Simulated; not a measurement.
## Which arrangement of a defect in rocksalt LiF is lowest?

Calculated with an electronic-structure code (density functional theory, PAW, plane waves); no spin–orbit coupling unless a column names it. Supercell F31Li31Na, charge 0, a = 8.015 Å, b = 8.015 Å, c = 8.015 Å, α = 90.00°, β = 90.00°, γ = 90.00°, the single k point (¼, ¼, ¼) without its symmetry partners. All starts hold the same atoms, so total energies compare directly. Each was relaxed with PBEsol in a fixed cell; other functionals are single points on PBEsol atoms.

Starts (places in fractions of the cell):
- start 1: Na started on a Li site and a F vacancy, 4.48 Å apart on the ideal sites at (0.500, 0.500, 0.500; 0.250, 0.000, 0.500)
- start 2: Na started on a Li site and a F vacancy, 2.00 Å apart on the ideal sites at (0.500, 0.500, 0.500; 0.250, 0.500, 0.500)
- start 3: Na started on a Li site and a F vacancy, 3.47 Å apart on the ideal sites at (0.500, 0.500, 0.500; 0.250, 0.250, 0.250)

**Question.** Which start is likely to end lowest, and by about how much?

**Answer.** PBEsol: start 2, by 0.10 eV over the next; HSE06: start 2, by 0.09 eV over the next.

```
  start  PBEsol energy above the lowest (eV)  HSE06 energy above the lowest (eV)  moment (μB; PBEsol, HSE06)    nearest atoms at the end (Å)
start 1                                 0.12                                0.11                    1.0; 1.0  F 2.12, F 2.12, F 2.12, F 2.12
start 2                                 0.00                                0.00                    1.0; 1.0  F 2.14, F 2.14, F 2.14, F 2.14
start 3                                 0.10                                0.09                    1.0; 1.0  F 2.12, F 2.12, F 2.12, F 2.12
```

The functionals agree on the lowest. By HSE06 the Boltzmann weight of the second against the lowest is about 0.3 at 1000 K, before site counts and vibrations.

Nearest atoms count from the first placed atom, else from the first vacant site. Each end is a point of small forces, not tested as a minimum, and a lower structure may exist that no start reached.

Wall time of the runs with 63 atoms in the input: PBEsol relaxation (3 runs), 32 to 40 s each; HSE06 single point (3 runs), 3.4 min each. They ran on 7 threads of Arm Neoverse V2. Launch command: `dft run in.yaml --threads 7 --pin off --max-ram 13300MiB --runs-dir r --events-out ev --progress --plain`. The times give a sense of scale, and aren't a controlled comparison. The hosts were shared, so the times are rough. The program was a development build.
